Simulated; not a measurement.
# LaHg: pressure and energy above given cell against volume ratio

Results calculated with an electronic-structure code, not measured. Plane-wave density functional theory, PAW datasets, Gaussian smearing 0.05 eV: equation of state, the given zero-pressure cell scaled in volume with shape and atoms relaxed.

The cell before it is scaled or strained (space group Pm-3m, No. 221):
```
CELL_PARAMETERS angstrom
3.86350 0.00000 0.00000
0.00000 3.86350 0.00000
0.00000 0.00000 3.86350
ATOMIC_POSITIONS crystal
La 0.00000 0.00000 0.00000
Hg 0.50000 0.50000 0.50000
```

Settings of every row: functional BLYP; exact exchange fraction 0; fraction rule fixed; exchange screening 0 Å⁻¹; dispersion D3(BJ); spin treatment none; moment partition spheres; spin axis none; wave cutoff 420 eV; k mesh 8x8x8.

Atom hubbard u: 0 on all atoms.

Limits: no spin-orbit coupling, which matters for these elements.

| row | volume ratio | V (Å³/atom) | pressure (GPa) | energy above given cell (meV per atom) |
| --- | --- | --- | --- | --- |
| 1 | 0.96 | 27.68 | 2.52 | 8.85 |
| 2 | 0.98 | 28.257 | ? | ? |
| 3 | 1 | 28.834 | 0 | 0 |
| 4 | 1.02 | 29.41 | -1.08 | 1.92 |
| 5 | 1.04 | 29.987 | -2.05 | 7.55 |

Question: what pressure and energy above given cell should row 2 give?

Worked fit of pressure. Take u = (V_r/V)^(2/3) − 1 with V_r = 29.122 Å³ an atom, which is twice the finite (Eulerian) strain; such expansions in the strain, on which the Birch-Murnaghan equation of state is built, carry the rest volume and the bulk modulus. The shown rows have u = 0.03444, 0.00665, -0.00654, -0.01932. Least squares give pressure = −0.554 + 81.7 × u + 219.4 × u² GPa; a straight line predicts inner rows, each left out in turn, worse (root mean square 0.097 against 0.0024 GPa). All shown rows lie on it to the printed digit. The pressure vanishes at u = 0.0067, or V = 28.83 Å³ an atom, and there the bulk modulus with shape and atoms relaxed is B = −V dP/dV = (2/3)(1 + u) dP/du = 56.8 GPa. The withheld row has u = 0.02031, so the fit gives −0.554 + 81.7 × (0.02031) + 219.4 × (0.02031)² = 1.20 GPa.

The calculation gave 1.19 GPa. The fit lies 0.01 GPa (0.22 % of the column's range) above it, one unit of the last digit.

Worked fit of energy above given cell. Take u = (V_r/V)^(2/3) − 1 with V_r = 29.122 Å³ an atom, which is twice the finite (Eulerian) strain; such expansions in the strain, on which the Birch-Murnaghan equation of state is built, carry the rest volume and the bulk modulus. The shown rows have u = 0.03444, 0.00665, -0.00654, -0.01932. Least squares give energy above given cell = 0.475 − 147.16 × u + 11333.6 × u² meV per atom; a straight line predicts inner rows, each left out in turn, worse (root mean square 5 against 0.0054 meV per atom). All shown rows lie on it to the printed digit. Its lowest point lies at u = 0.0065, or V = 28.84 Å³ an atom, and the curvature there gives the bulk modulus with shape and atoms relaxed, B = (4/9)(1 + u)² E″(u)/V = 56.7 GPa. The withheld row has u = 0.02031, so the fit gives 0.475 − 147.16 × (0.02031) + 11333.6 × (0.02031)² = 2.16 meV per atom.

The calculation gave 2.17 meV per atom. The fit lies 0.01 meV per atom (0.11 % of the column's range) below it, one unit of the last digit.

Timing: 5 of the runs behind this (inputs of 2 atoms) needed 0.92 to 1 s of wall time each (median 0.94 s), on 4 threads of Arm Neoverse V1. Launch command: `dft run input.yaml --threads 4 --pin off --max-ram 6144MiB --backend cpu --events-out ev --progress --plain --runs-dir out`. The hosts were shared with other jobs. The program was a development build.
